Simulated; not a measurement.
These are results of DFT PBE, scalar-relativistic, plane waves, PAW, and for the lanthanide a 4f-in-core norm-conserving potential, in the program, not measurements. Cutoff 660 eV, Γ-centred meshes of about 0.25 Å⁻¹ or finer for metals and 0.3 Å⁻¹ for insulators (2π included), Gaussian smearing. No spin polarisation.

This relaxed Nd2CdC2 cell comes from a structure search over trial cells.

```
Nd Cd C
1.0
     7.23241    0.00000    0.00000
     0.00000    7.23241    0.00000
     0.00000    0.00000    3.54784
Nd Cd C
4 2 4
Direct
  0.80892 0.30892 0.50000
  0.69108 0.80892 0.50000
  0.19108 0.69108 0.50000
  0.30892 0.19108 0.50000
  0.50000 0.50000 0.00000
  0.00000 0.00000 0.00000
  0.43298 0.93298 0.00000
  0.93298 0.56702 0.00000
  0.06702 0.43298 0.00000
  0.56702 0.06702 0.00000
```

Wave vectors count in units of this cell's reciprocal vectors.

Problem. Is it a true minimum?

Solution. No. The phonons on a 1×1×2 q mesh of the computed 10-atom cell go imaginary, to 132i cm⁻¹ at q = (0.00, 0.00, 0.00). (Phonon run: 4×4×10 k mesh, Gaussian smearing of 0.10 eV.) With atoms moved at random and symmetry off, it falls by 62 meV/atom into P2_1 (No. 4). Conventional cell: a = 3.834 Å, b = 6.929 Å, c = 7.612 Å, β = 100.7°. Nd on its first site is surrounded by 4 C at 2.60–2.76 Å, 3 Cd at 3.04–3.22 Å and 1 C at 3.07 Å; Nd on its second site has 4 C at 2.67–2.75 Å, 1 C at 2.94 Å, 2 Cd at 2.99–3.05 Å and 2 Cd at 3.29–3.44 Å; Cd is surrounded by 1 C at 2.61 Å, 7 Nd at 2.99–3.44 Å and 1 C at 3.05 Å; C on its first site is surrounded by 1 C at 1.36 Å, 1 Cd at 2.61 Å, 3 Nd at 2.69–2.76 Å, 2 Nd at 2.94–3.07 Å and 1 Cd at 3.05 Å; 1 more site not described.

```
CELL_PARAMETERS angstrom
3.83350 0.00000 0.00000
0.00000 6.92880 0.00000
-1.41806 0.00000 7.47854
ATOMIC_POSITIONS crystal
Nd 0.77584 0.79956 0.05768
Nd 0.11147 0.70159 0.59843
Nd 0.88853 0.20159 0.40157
Nd 0.22416 0.29956 0.94232
Cd 0.39898 0.54427 0.28827
Cd 0.60102 0.04427 0.71173
C 0.68515 0.41463 0.67019
C 0.31485 0.91463 0.32981
C 0.32681 0.03995 0.19411
C 0.67319 0.53995 0.80589
```

Phonons of metals hang on the k mesh and the smearing.

The lanthanide is trivalent by construction, without f bands, f moments or other valences.

Wall times, where recorded: PBE cell relaxation (2 runs, 10 atoms), 5.4 min each on 1 to 4 threads; PBE phonon run, 13 min on 3 threads. They ran on Arm Neoverse V2. Launch command of the longest: `dft run input.yaml --threads 3 --pin off --max-ram 8448MiB --backend cpu --events-out ev --progress --plain --runs-dir out`. This isn't a like-for-like benchmark. The hosts were shared, and the program was a development build.
